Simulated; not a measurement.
The calculation used DFT PBE, scalar-relativistic, plane waves, PAW, and for the lanthanide a 4f-in-core norm-conserving potential. Several structures of Tm2SiO from a search were relaxed, and the powder pattern of one of them was computed from 10° to 70° in 2θ (λ = 1.5406 Å).

Cu Kα1 powder pattern (kinematic, no thermal factors).
```json
{"2θ (°)": "23.49", "relative intensity": "66"}
{"2θ (°)": "27.63", "relative intensity": "71"}
{"2θ (°)": "30.67", "relative intensity": "3"}
{"2θ (°)": "36.57", "relative intensity": "100"}
{"2θ (°)": "39.47", "relative intensity": "48"}
{"2θ (°)": "46.44", "relative intensity": "45"}
{"2θ (°)": "48.04", "relative intensity": "14"}
{"2θ (°)": "50.80", "relative intensity": "1"}
{"2θ (°)": "56.32", "relative intensity": "21"}
{"2θ (°)": "57.05", "relative intensity": "16"}
{"2θ (°)": "62.55", "relative intensity": "18"}
{"2θ (°)": "63.86", "relative intensity": "23"}
{"2θ (°)": "64.54", "relative intensity": "14"}
{"2θ (°)": "69.69", "relative intensity": "31"}
```

Question: Which structure gives it?
A.

Space group P4/mmm (No. 123). a = 4.562 Å, b = 4.562 Å, c = 3.785 Å, α = 90.00°, β = 90.00°, γ = 90.00°
```csv
atom,site,symmetry,x,y,z
Tm,2f,mmm.,0.0000,0.5000,0.0000
Si,1d,4/mmm,0.5000,0.5000,0.5000
O,1a,4/mmm,0.0000,0.0000,0.0000
```

B.

Space group C2/m (No. 12). a = 5.839 Å, b = 3.855 Å, c = 6.734 Å, α = 90.00°, β = 108.12°, γ = 90.00°
| atom | site | symmetry | x | y | z |
| --- | --- | --- | --- | --- | --- |
| Tm | 4i | m | 0.7695 | 0.5000 | 0.7141 |
| Si | 2a | 2/m | 0.0000 | 0.0000 | 0.0000 |
| O | 2d | 2/m | 0.0000 | 0.5000 | 0.5000 |

C.

Space group Cmcm (No. 63). a = 3.641 Å, b = 17.232 Å, c = 4.655 Å, α = 90.00°, β = 90.00°, γ = 90.00°
| atom | site | symmetry | x | y | z |
| --- | --- | --- | --- | --- | --- |
| Tm | 4c | m2m | 0.5000 | 0.7931 | 0.7500 |
| Tm | 4c | m2m | 0.0000 | 0.5719 | 0.7500 |
| Si | 4c | m2m | 0.0000 | 0.9248 | 0.7500 |
| O | 4c | m2m | 0.0000 | 0.7181 | 0.7500 |

Answer: A. Its strongest line, at 2θ = 36.57°, has d = λ/(2 sin θ) = 2.455 Å and is the (1 1 1) reflection of the conventional P4/mmm cell with a = 4.562 Å, c = 3.785 Å. The others have their strongest lines at 33.7° (C2/m); 34.9° (Cmcm). In energy it lies 18 meV/atom above the lowest of those shown.

These are computed cells and needn't be stable.

The lanthanide is trivalent by construction, without f bands, f moments or other valences.

Timing: 3 of the runs behind this (PBE cell relaxation; inputs of 4 to 8 atoms) took 26 s to 3.7 min of wall time each, on one thread of AMD EPYC 9R45 (Zen 5). Launch command: `dft run input.yaml --threads 1 --pin off --max-ram 2816MiB --backend cpu --events-out ev --progress --plain --runs-dir out`. The hosts were shared, so the times are rough. The program was a development build.
